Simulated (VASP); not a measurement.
The system is SmS.

```
CELL_PARAMETERS angstrom
0.00000 3.29967 3.29967
3.29967 0.00000 3.29967
3.29967 3.29967 0.00000
ATOMIC_POSITIONS crystal
Sm 0.00000 0.00000 0.00000
S 0.25000 0.25000 0.25000
```

Measurements of this composition are mostly on another form, of space group No. 225.

- Program: VASP 6.6.1
- Task: relaxation of cell and atoms
- Functional: LDA
- Potentials or basis: VASP PAW PBE potentials, release 64 (Sm, S)
- Cutoff: 600 eV
- k mesh: 5 × 5 × 5
- Occupations: fermi-dirac, width 0.05 eV
- Spin: collinear spin, ferromagnetic start
- Starting moments: [5.0, 0.0] μB

At the start: pressure -4.6 GPa; volume 35.93 Å³/atom.

Problem. Where does the relaxation end?

Solution. Over 3 steps the energy falls by 80.8 meV/atom and the volume is 31.01 Å³/atom (-13.7 %); space group F-43m (No. 216, to 0.05 Å); moment 6.00 μB per cell.

The path:
| step | energy change (eV) | largest force (eV/Å) | pressure (GPa) | volume (Å³) |
| --- | --- | --- | --- | --- |
| 1 | 0.0000 | 0.0000 | -4.64 | 71.85 |
| 2 | -0.1611 | 0.0000 | 0.33 | 61.56 |
| 3 | -0.1616 | 0.0000 | 0.01 | 62.02 |

Final structure:
```
Sm S
1.0
     0.00000    3.14175    3.14175
     3.14175    0.00000    3.14175
     3.14175    3.14175    0.00000
Sm S
1 1
Direct
  0.00000 0.00000 0.00000
  0.25000 0.25000 0.25000
```

Caveat: the magnetic or orbital state may not be the lowest; the PAW data sets were made with another functional, which shifts forces and pressure a little; without U or exact exchange the f levels are misplaced, which can close gaps and shift moments and volumes.

The LDA cell relaxation behind this (2 atoms in its input) took 1.9 min on one MPI rank of Intel Xeon 6975P-C (Granite Rapids). The command was `mpirun -np 1 vasp_std > vasp.out`. The host was shared, so the time is rough.
